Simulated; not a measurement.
BeSe (zincblende), relaxed with r2SCAN. It is cubic, F-43m (No. 216); a = 5.162 Å in the conventional setting, 17.19 Å³ an atom. Around Be lie 4 Se at 2.24 Å; around Se lie 4 Be at 2.24 Å.

The axes x, y and z are those of this cell:
```yaml
crystal:
  lattice:
    - [0.00000, 2.58104, 2.58104]
    - [2.58104, 0.00000, 2.58104]
    - [2.58104, 2.58104, 0.00000]
  atoms:
    - { symbol: Be, position: [0.00000, 0.00000, 0.00000] }
    - { symbol: Se, position: [0.25000, 0.25000, 0.25000] }
```

Unstrained: The PBE gap is indirect, 2.656 eV (Γ to X), below the direct gap of 4.289 eV at Γ. The r2SCAN gap is indirect, 3.125 eV (Γ to X), below the direct gap of 5.036 eV at Γ. HSE06 gives an indirect gap of 3.489 eV, from Γ to X; the least direct gap is 5.375 eV at Γ. Meshes: PBE 8×8×8, r2SCAN 8×8×8, HSE06 6×6×6. Strains are changes of length per length. After each strain the atoms were relaxed again with r2SCAN within the symmetry that the strain leaves, so tilts or polar shifts that break it weren't tested; points keep the names that they have in the unstrained zone. Calculated for a static, non-magnetic cell.

**Question.** Estimate what uniaxial +2.5 % along x, other directions held does to the gap.

**Answer.** PBE: the gap goes from 2.656 to 2.608 eV (-0.048 eV); with r2SCAN the top three valence levels at Γ, degenerate before, become 2+1 from the top over 141 meV. r2SCAN: the gap goes from 3.125 to 3.072 eV (-0.053 eV). HSE06: the gap goes from 3.489 to 3.440 eV (-0.049 eV). The r2SCAN energy rises by 4.4 meV an atom.

**Question.** For epitaxial +0.5 % in the plane normal to [111], how far does the free direction move, and what happens to the gap?

**Answer.** The normal strain at zero normal stress is -0.19 %, 0.37 of the in-plane strain with the sign turned. PBE: the gap goes from 2.656 to 2.640 eV (-0.016 eV); with r2SCAN the top three valence levels at Γ, degenerate before, become 1+2 from the top over 50 meV. r2SCAN: the gap goes from 3.125 to 3.107 eV (-0.018 eV). HSE06: the gap goes from 3.489 to 3.474 eV (-0.015 eV).

**Question.** Estimate what uniaxial +4.0 % along [111], other directions held does to the gap.

**Answer.** PBE: the gap goes from 2.656 to 2.632 eV (-0.024 eV); with r2SCAN the top three valence levels at Γ, degenerate before, become 2+1 from the top over 262 meV. r2SCAN: the gap goes from 3.125 to 3.092 eV (-0.033 eV). HSE06: the gap goes from 3.489 to 3.465 eV (-0.024 eV). The r2SCAN energy rises by 13.9 meV an atom.

**Question.** Estimate what isotropic +4.0 % on every length does to the gap.

**Answer.** PBE: the gap goes from 2.656 to 2.874 eV (+0.218 eV). r2SCAN: the gap goes from 3.125 to 3.337 eV (+0.212 eV). HSE06: the gap goes from 3.489 to 3.714 eV (+0.225 eV). The r2SCAN energy rises by 55.1 meV an atom.

The runs are scalar-relativistic, without spin-orbit coupling.

The meshes of the hybrids are coarse, so their gaps aren't converged to the digits shown.

The splittings at Γ are without spin-orbit coupling, which regroups them where it is of like size or larger.

Wall time of the runs with 2 atoms in the input: PBE single point (5 runs), 0.36 to 0.66 s each; r2SCAN single point (5 runs), 0.74 to 1.4 s each; HSE06 single point (5 runs), 14 to 18 s each. They ran on 2 threads (processor not recorded). The times give a sense of scale, and aren't a controlled comparison. The program was a development build.
